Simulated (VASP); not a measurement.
# AlGaN2 (an interface model) in VASP: further runs, part 2 of 2

VASP 6.6.1.

## Step 3: Relaxation of cell and atoms, PBE

Input file INCAR:

```
PREC     = Accurate       # precision mode
ENCUT    = 600            # plane-wave cutoff, eV
EDIFF    = 1E-7           # SCF threshold, eV
ISMEAR   = 0              # smearing method
SIGMA    = 0.05           # smearing width, eV
LREAL    = False          # projectors in reciprocal space
LASPH    = True           # aspherical terms in the spheres
NELM     = 80             # most SCF steps
ALGO     = Normal         # electronic algorithm
ISIF     = 3              # what is computed and relaxed
LWAVE    = False          # write WAVECAR
LCHARG   = False          # write CHGCAR
GGA      = PE             # functional
IBRION   = 2              # ionic algorithm
NSW      = 40             # ionic steps
EDIFFG   = -0.02          # ionic threshold
LATTICE_CONSTRAINTS= .FALSE. .FALSE. .TRUE.
KPAR     = 8
```

Input file KPOINTS:

```
regular mesh
0
Gamma
  7 4 2
```

Input file POSCAR:

```
AlGaN2
1.0
    3.1561577557      0.0000000000      0.0000000000
    0.0000000000      5.1129755643      0.0000000000
    0.0000000000      0.0000000000     10.9353623176
Al N Ga
4 8 4
Direct
    0.0000000000      0.0000000000      0.1622327527
    0.5000000000      0.0000000000      0.4055818818
    0.5000000000      0.5000000000      0.0811163764
    0.0000000000      0.5000000000      0.3244655055
    0.0000000000      0.6220000000      0.1622327527
    0.5000000000      0.6220000000      0.4055818818
    0.5000000000      0.1220000000      0.0811163764
    0.0000000000      0.1220000000      0.3244655055
    0.0000000000      0.6220000000      0.6577988388
    0.5000000000      0.6220000000      0.9144497097
    0.5000000000      0.1220000000      0.5722485485
    0.0000000000      0.1220000000      0.8288994194
    0.0000000000      0.0000000000      0.6577988388
    0.5000000000      0.0000000000      0.9144497097
    0.5000000000      0.5000000000      0.5722485485
    0.0000000000      0.5000000000      0.8288994194
```

Potentials or basis: VASP PAW PBE potentials, release 64 (Al, N, Ga_d).

Launch:

```
$ cat potpaw_PBE.64/Al/POTCAR potpaw_PBE.64/N/POTCAR potpaw_PBE.64/Ga_d/POTCAR > POTCAR
$ mpirun -np 8 vasp_std > vasp.out
```

OUTCAR:

```text
PREC = Accurate
   ENCUT = 600
   EDIFF = 1E-7
   ISMEAR = 0
   LREAL = False
   LASPH = True
   NELM = 80
   ISIF = 3
   GGA = PE
   IBRION = 2
   NSW = 40
   EDIFFG = -0.02

 ion  position               nearest neighbor table
   1  0.000  0.000  0.162-   8 1.88   7 1.91   7 1.91   5 1.93   2 3.09   2 3.09   4 3.11   4 3.11
                             3 3.13   3 3.13   3 3.13   3 3.13  14 3.14  14 3.14
   2  0.500  0.000  0.406-   8 1.91   8 1.91  11 1.93   6 1.93   1 3.09   1 3.09   4 3.13   4 3.13
                             4 3.13   4 3.13  15 3.14  15 3.14
   3  0.500  0.500  0.081-   5 1.91   5 1.91  10 1.93   7 1.93   4 3.09   4 3.09   1 3.13   1 3.13
                             1 3.13   1 3.13  14 3.14  14 3.14
   4  0.000  0.500  0.324-   5 1.88   6 1.91   6 1.91   8 1.93   3 3.09   3 3.09   1 3.11   1 3.11
                             2 3.13   2 3.13   2 3.13   2 3.13  15 3.14  15 3.14
   5  0.000  0.622  0.162-   4 1.88   3 1.91   3 1.91   1 1.93
   6  0.500  0.622  0.406-   4 1.91   4 1.91  15 1.93   2 1.93
   7  0.500  0.122  0.081-   1 1.91   1 1.91  14 1.93   3 1.93
   8  0.000  0.122  0.324-   1 1.88   2 1.91   2 1.91   4 1.93
   9  0.000  0.622  0.658-  13 1.93  15 1.94  15 1.94  16 1.97
  10  0.500  0.622  0.914-   3 1.93  14 1.93  16 1.94  16 1.94
  11  0.500  0.122  0.572-   2 1.93  15 1.93  13 1.94  13 1.94
  12  0.000  0.122  0.829-  16 1.93  14 1.94  14 1.94  13 1.97
  13  0.000  0.000  0.658-   9 1.93  11 1.94  11 1.94  12 1.97
  14  0.500  0.000  0.914-   7 1.93  10 1.93  12 1.94  12 1.94   1 3.14   1 3.14   3 3.14   3 3.14

  15  0.500  0.500  0.572-   6 1.93  11 1.93   9 1.94   9 1.94   4 3.14   4 3.14   2 3.14   2 3.14

  16  0.000  0.500  0.829-  12 1.93  10 1.94  10 1.94   9 1.97

  LATTYP: Found a simple orthorhombic cell.
 ALAT       =     3.1561577557
 B/A-ratio  =     1.6200000000
 C/A-ratio  =     3.4647705102

  Lattice vectors:

 A1 = (   3.1561577557,   0.0000000000,   0.0000000000)
 A2 = (   0.0000000000,   5.1129755643,   0.0000000000)
 A3 = (   0.0000000000,   0.0000000000,  10.9353623176)

Analysis of symmetry for initial positions (statically):
=====================================================================
 Subroutine PRICEL returns:
 Original cell was already a primitive cell.

 Routine SETGRP: Setting up the symmetry group for a
 simple orthorhombic supercell.

 Subroutine GETGRP returns: Found  4 space group operations
 (whereof  2 operations were pure point group operations)
 out of a pool of  8 trial point group operations.

The static configuration has the point symmetry C_1h.
 The point group associated with its full space group is C_2v.

Analysis of symmetry for dynamics (positions and initial velocities):
=====================================================================
 Subroutine PRICEL returns:
 Original cell was already a primitive cell.

 Routine SETGRP: Setting up the symmetry group for a
 simple orthorhombic supercell.

 Subroutine GETGRP returns: Found  4 space group operations
 (whereof  2 operations were pure point group operations)
 out of a pool of  8 trial point group operations.

The dynamic configuration has the point symmetry C_1h.
 The point group associated with its full space group is C_2v.

 Subroutine INISYM returns: Found  4 space group operations
 (whereof  2 operations are pure point group operations),
 and found     1 'primitive' translations

----------------------------------------------------------------------------------------
[... 101 lines left out ...]
  0.428571  0.500000  0.500000      2.000000
   k-points           NKPTS =     24   k-points in BZ     NKDIM =     24   number of bands    NBANDS=     62
   number of dos      NEDOS =    301   number of ions     NIONS =     16
   total plane-waves  NPLWV = 105840
   dimension x,y,z NGX =    28 NGY =   42 NGZ =   90
   dimension x,y,z NGXF=    56 NGYF=   84 NGZF=  180
   ions per type =               4   8   4
   NGX,Y,Z   is equivalent  to a cutoff of  14.75, 13.66, 13.68 a.u.
   NGXF,Y,Z  is equivalent  to a cutoff of  29.50, 27.31, 27.36 a.u.
 SYSTEM =  unknown system
   PREC   = accura    normal or accurate (medium, high low for compatibility)
   ISTART =      0    job   : 0-new  1-cont  2-samecut
   ICHARG =      2    charge: 1-file 2-atom 10-const
   ISPIN  =      1    spin polarized calculation?
   LNONCOLLINEAR =      F non collinear calculations
   LSORBIT =      F    spin-orbit coupling
   LASPH  =      T    aspherical Exc in radial PAW
   ENCUT  =  600.0 eV  44.10 Ry    6.64 a.u.   6.30 10.21 21.84*2*pi/ulx,y,z
   NELM   =     80;   NELMIN=  2; NELMDL= -5     # of ELM steps
   EDIFF  = 0.1E-06   stopping-criterion for ELM
   LREAL  =      F    real-space projection
   EDIFFG = -.2E-01   stopping-criterion for IOM
   NSW    =     40    number of steps for IOM
   IBRION =      2    ionic relax: 0-MD 1-quasi-New 2-CG
   NFREE  =      1    steps in history (QN), initial steepest desc. (CG)
   ISIF   =      3    stress and relaxation
   ISYM   =      2    0-nonsym 1-usesym 2-fastsym
   POTIM  = 0.5000    time-step for ionic-motion
   TEBEG  =    0.0;   TEEND  =   0.0 temperature during run
   PSTRESS=    0.0 pullay stress
   NELECT =     104.0000    total number of electrons
   NUPDOWN=      -1.0000    fix difference up-down
   EMIN   =  10.00;   EMAX   =-10.00  energy-range for DOS
   EFERMI =   0.00;   METHOD = LEGACY
   ISMEAR =     0;   SIGMA  =   0.05  broadening in eV -4-tet -1-fermi 0-gaus
   EFERMI_NEDOS =   21; number of points for ismear=-14 and -15
   IALGO  =     38    algorithm
   IMIX   =      4    mixing-type and parameters
     AMIX     =   0.40;   BMIX     =  1.00
     AMIX_MAG =   1.60;   BMIX_MAG =  1.00
  volume/ion in A,a.u.               =      11.03        74.43
  Fermi-wavevector in a.u.,A,eV,Ry     =   1.372558  2.593759 25.632231  1.883916
  Thomas-Fermi vector in A             =   2.498154
   LORBIT       =      0    0 simple, 1 ext, 2 COOP (PROOUT), +10 PAW based schemes
   GGA     = PE    functional components
   LHFCALC =     F    Hartree Fock is set to
   AEXX    =    0.0000 exact exchange contribution
   IVDW    =     0    specifies the selected vdW correction
   LEPSILON=     F    determine dielectric tensor
   LRPA    =     F    only Hartree local field effects (RPA)
 conjugate gradient relaxation of ions
 non-spin polarized calculation
 Gauss-broadening in eV      SIGMA  =   0.05
  energy-cutoff  :      600.00
  volume of cell :      176.47
 maximum number of plane-waves:      5948
 NGX is ok and might be reduce to    28
   NGX = 13   NGY = 21   NGZ = 43

--------------------------------------- Ionic step        1  -------------------------------------------

 number of electron     104.0000003 magnetization

 Free energy of the ion-electron system (eV)
  ---------------------------------------------------
  ext. energy  EPLUGINS =         0.00000000
  ---------------------------------------------------
  free energy    TOTEN  =      -107.99627608 eV

  energy without entropy =     -107.99627608  energy(sigma->0) =     -107.99627608

------------------------ aborting loop because EDIFF is reached ----------------------------------------

  FORCE on cell =-STRESS in cart. coord.  units (eV):
  Direction    XX          YY          ZZ          XY          YZ          ZX
  --------------------------------------------------------------------------------------
  -------------------------------------------------------------------------------------
  Total        2.9539238      3.1657599      3.1359067      0.0000000      0.0000000      0.0000000
  in kB       26.8191046     28.7423956     28.4713537      0.0000000      0.0000000      0.0000000
  external PRESSURE =      28.0109513 kB  Pullay stress =       0.0000000 kB
[... 131 lines left out ...]
  FREE ENERGIE OF THE ION-ELECTRON SYSTEM (eV)
  ---------------------------------------------------
  free  energy   TOTEN  =      -108.0722583633 eV

  energy  without entropy=     -108.0722583633  energy(sigma->0) =     -108.07225836

[... ionic steps 4 to 11 ...]

--------------------------------------- Ionic step       12  -------------------------------------------

 number of electron     104.0000005 magnetization

------------------------ aborting loop because EDIFF is reached ----------------------------------------
[... 95 lines left out ...]
--------------------------------------- Ionic step       14  -------------------------------------------

 number of electron     104.0000006 magnetization

 Free energy of the ion-electron system (eV)
  ---------------------------------------------------
  ext. energy  EPLUGINS =         0.00000000
  ---------------------------------------------------
  free energy    TOTEN  =      -108.09004725 eV

  energy without entropy =     -108.09004725  energy(sigma->0) =     -108.09004725

 E-fermi :   5.9789     XC(G=0): -11.2293

 val. band max:        5.7036097764   @ k =   0.0000   0.0000   0.0000
 cond. band min:       8.3384190495   @ k =   0.0000   0.0000   0.0000
 fundamental gap:      2.6348092731
 Fermi energy:         5.9789100395

 k-point     1 :       0.0000    0.0000    0.0000
  band No.  band energies     occupation
      1      -9.9735      2.00000
      2      -9.4367      2.00000
      3      -9.3383      2.00000
      4      -9.1086      2.00000
      5      -8.9030      2.00000
      6      -8.6202      2.00000
[... 1592 lines left out ...]
  FREE ENERGIE OF THE ION-ELECTRON SYSTEM (eV)
  ---------------------------------------------------
  free  energy   TOTEN  =      -108.0900472496 eV

  energy  without entropy=     -108.0900472496  energy(sigma->0) =     -108.09004725

 reached required accuracy - stopping structural energy minimisation
```

Run time: 8.7 min. Hardware: 8 MPI ranks of Intel Xeon Platinum 8559C (Emerald Rapids), shared host; peak memory 0.55 GiB.

What came out:

```
Free energy                            : -108.0900 eV
Relaxed volume                         : 11.12 Å³/atom
Relaxed cell                           : a = 3.156 Å, b = 5.113 Å, c = 11.021 Å, α = 90.00°, β = 90.00°, γ = 90.00°
Space group after relaxing (to 0.05 Å) : Pmc2_1 (No. 26)
Energy gained by relaxing              : 5.9 meV/atom
Ionic steps                            : 14
Pressure after relaxing                : 1.1 GPa
Largest force after relaxing           : 0.020 eV/Å
Band gap on the k mesh                 : 2.63 eV, direct
```

Forces in eV/Å, atoms in the order of the input:
```
Al   0.000  0.012  0.010
Al   0.000 -0.005 -0.004
Al   0.000 -0.005  0.004
Al   0.000  0.012 -0.010
N    0.000  0.005 -0.014
N    0.000 -0.008  0.018
N    0.000 -0.008 -0.018
N    0.000  0.005  0.014
N    0.000 -0.006  0.015
N    0.000  0.003 -0.012
N    0.000  0.003  0.012
N    0.000 -0.006 -0.015
Ga   0.000 -0.002  0.006
Ga   0.000  0.002  0.005
Ga   0.000  0.002 -0.005
Ga   0.000 -0.002 -0.006
```

The path:
```
step  energy change (eV)  largest force (eV/Å)  pressure (GPa)  volume (Å³)
   1              0.0000                0.8031            2.80       176.47
   2             -0.0567                0.5348            0.90       178.14
   3             -0.0760                0.2747            1.48       177.57
   4             -0.0884                0.1153            1.11       177.86
   5             -0.0885                0.1158            1.14       177.84
   6             -0.0911                0.0598            1.12       177.85
   7             -0.0914                0.0804            1.11       177.85
   8             -0.0926                0.0317            1.03       177.93
   9             -0.0927                0.0318            0.99       177.96
  10             -0.0932                0.0335            1.14       177.82
  11             -0.0932                0.0402            1.18       177.79
  12             -0.0935                0.0214            1.18       177.78
  13             -0.0936                0.0290            1.18       177.78
  14             -0.0938                0.0198            1.11       177.85
```

Final structure:
```xyz
16
Lattice="3.1562 0.0000 0.0000 0.0000 5.1130 0.0000 0.0000 0.0000 11.0209" Properties=species:S:1:pos:R:3 pbc="T T T"
Al    0.0000    0.0107    1.7890
Al    1.5781    0.0100    4.4699
Al    1.5781    2.5665    0.8939
Al    0.0000    2.5672    3.5748
N     0.0000    3.1966    1.7725
N     1.5781    3.2034    4.4396
N     1.5781    0.6469    0.9243
N     0.0000    0.6401    3.5913
N     0.0000    3.1580    7.2733
N     1.5781    3.1505   10.1138
N     1.5781    0.5940    6.2709
N     0.0000    0.6015    9.1114
Ga    0.0000    5.1094    7.2501
Ga    1.5781    5.1083   10.0796
Ga    1.5781    2.5519    6.3051
Ga    0.0000    2.5529    9.1346
```

## Step 4: Electrostatic potential, PBE

This run uses another cell than the first one, of 11.12 Å³/atom, 1.008 times its volume.

Input file INCAR:

```
PREC = Accurate ; ENCUT = 520
EDIFF = 1E-7 ; ISMEAR = 0
SIGMA = 0.05 ; LREAL = F
LASPH = T ; NELM = 80
ALGO = Normal ; ISIF = 2
LWAVE = F ; LCHARG = T
GGA = PE ; LVHAR = T
KPAR = 8
```

KPOINTS is that of step 3.

Input file POSCAR:

```
AlGaN2                                  
1.0
    3.1561577557      0.0000000000      0.0000000000
    0.0000000000      5.1129755643      0.0000000000
    0.0000000000      0.0000000000     11.0208575556
  Al              N               Ga            
     4     8     4
Direct
     0.0000000000000000    0.0021017109055677    0.1623270832402143
     0.5000000000000000    0.0019554311444236    0.4055874403966885
     0.5000000000000000    0.5019554311444234    0.0811108178033120
     0.0000000000000000    0.5021017109055678    0.3243711749597863
     0.0000000000000000    0.6251859982365280    0.1608339172904686
     0.5000000000000000    0.6265255104802787    0.4028336449776149
     0.5000000000000000    0.1265255104802789    0.0838646132223856
     0.0000000000000000    0.1251859982365279    0.3258643409095319
     0.0000000000000000    0.6176512920764398    0.6599606432090679
     0.5000000000000000    0.6161792786691220    0.9176960820383788
     0.5000000000000000    0.1161792786691221    0.5690021761616217
     0.0000000000000000    0.1176512920764399    0.8267376149909327
     0.0000000000000000    0.9993071055065583    0.6578544013703496
     0.5000000000000000    0.9990936729810810    0.9145886185015880
     0.5000000000000000    0.4990936729810811    0.5721096396984126
     0.0000000000000000    0.4993071055065585    0.8288438568296510
```

Launch:

```
$ cat potpaw_PBE.64/Al/POTCAR potpaw_PBE.64/N/POTCAR potpaw_PBE.64/Ga_d/POTCAR > POTCAR
$ mpirun -np 8 vasp_std > vasp.out
```

Run time: 49 s. Hardware: 8 MPI ranks of Intel Xeon Platinum 8559C (Emerald Rapids), shared host; peak memory 0.43 GiB.

Results (log left out):

```yaml
Free_energy: -108.0798 eV
Pressure: 1.2 GPa
Largest_force: 0.020 eV/Å
Band_gap_on_the_k_mesh: 2.63 eV, direct
```

Forces on the atoms (eV/Å):
```
Al   0.000  0.012  0.010
Al   0.000 -0.005 -0.004
Al   0.000 -0.005  0.004
Al   0.000  0.012 -0.010
N    0.000  0.005 -0.014
N    0.000 -0.008  0.018
N    0.000 -0.008 -0.018
N    0.000  0.005  0.014
N    0.000 -0.006  0.015
N    0.000  0.003 -0.012
N    0.000  0.003  0.012
N    0.000 -0.006 -0.015
Ga   0.000 -0.003  0.006
Ga   0.000  0.002  0.005
Ga   0.000  0.002 -0.005
Ga   0.000 -0.003 -0.006
```

Stress tensor (GPa, compression positive):
```
1.87 0.00 0.00
0.00 1.77 0.00
0.00 0.00 0.09
```

Levels at points of the mesh, in eV from the valence-band top:
```tsv
k point	band 48	band 49	band 50	band 51	band 52	band 53	band 54	band 55	band 56	band 57
(0.00, 0.00, 0.00)	-0.75	-0.41	-0.26	-0.09	0.00	2.63	4.76	4.90	5.09	5.32
(0.00, 0.50, 0.00)	-1.20	-0.71	-0.71	-0.54	-0.54	4.65	4.65	4.80	4.80	5.73
(0.00, 0.00, 0.50)	-0.82	-0.54	-0.36	-0.10	-0.01	3.31	3.91	5.16	5.42	5.56
(0.00, 0.50, 0.50)	-1.25	-0.99	-0.99	-0.61	-0.61	4.83	4.83	4.97	4.97	5.38
```

A hybrid or GW would open this gap; PBE tends to underestimate it.

## Step 5: Overview

| task | cell | cutoff (eV) | gap on the mesh (eV) | pressure (GPa) | largest force (eV/Å) |
| --- | --- | --- | --- | --- | --- |
| electrostatic potential | Pmc2_1, 11.03 Å³/atom | 520 | 2.68 | 2.9 | 0.80 |
| relaxation of cell and atoms | relaxed | 600 | 2.63 | 1.1 | 0.02 |
| electrostatic potential | Pmc2_1, 11.12 Å³/atom | 520 | 2.63 | 1.2 | 0.02 |

Alike in all rows: level PBE; potentials or basis VASP PAW PBE potentials, release 64 (Al, N, Ga_d); no spin polarisation; k mesh 7 × 4 × 2; smearing gaussian 0.05 eV.

Total energies depend on the potentials used, so only differences within one code and one set of settings carry meaning.
